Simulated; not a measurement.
# TiBe3: from a trial structure to a relaxed crystal

The calculation used DFT PBE, scalar-relativistic, plane waves, PAW. Cutoff 420 eV, Γ-centred k mesh, Gaussian smearing, no spin polarisation in the final step.

The start puts TiBe3 on the AlF3 structure type (R-3c, No. 167), with Ti in place of Al, Be in place of F, at a guessed volume.

```
Ti Be
1.0
     2.45128    1.41525    4.12522
    -2.45128    1.41525    4.12522
     0.00000   -2.83050    4.12522
Ti Be
2 6
Direct
  0.50000 0.50000 0.50000
  0.00000 0.00000 0.00000
  0.17750 0.32250 0.75000
  0.75000 0.17750 0.32250
  0.32250 0.75000 0.17750
  0.82250 0.67750 0.25000
  0.25000 0.82250 0.67750
  0.67750 0.25000 0.82250
```

Cell and atoms relax at zero pressure; the relaxation can't lower the symmetry of the start. After a coarse first stage the cell is made exact in the group found at 0.06 Å.

Formation energies are uncorrected and refer to the elements' standard structures at the same level.

Q: What does it relax into?

A: It keeps R-3c (No. 167), but not the shape of the type it started on. Conventional cell: a = 5.721 Å, c = 9.197 Å. Ti is coordinated by 12 Be at 2.47–2.59 Å; Be has 2 Be at 2.07 Å and 2 Be at 2.30 Å (next Ti at 2.47 Å).

Space group R-3c:H (No. 167). a = 5.721 Å, b = 5.721 Å, c = 9.197 Å, α = 90.00°, β = 90.00°, γ = 120.00°
```
atom site symmetry x y z
  Ti    6b       -3.  0.3333  0.6667  0.1667
  Be   18e        .2  0.5419  0.6667  0.4167
```

Q: What are its volume, energy, density and gap?

A: The volume per atom is 10.86 Å³ and the density is 2.86 g/cm³. The energy over the elements is 0.19 eV/atom. The gap on the 12×12×12 mesh is 0 eV (a metal).

The final run used a 12×12×12 mesh on its 8-atom cell and 0.10 eV smearing. For metals, differences of a few meV/atom aren't resolved. Symmetry constrained the relaxation, so the result can be a saddle point. The steps took of the order of 2.2 core-minutes in all.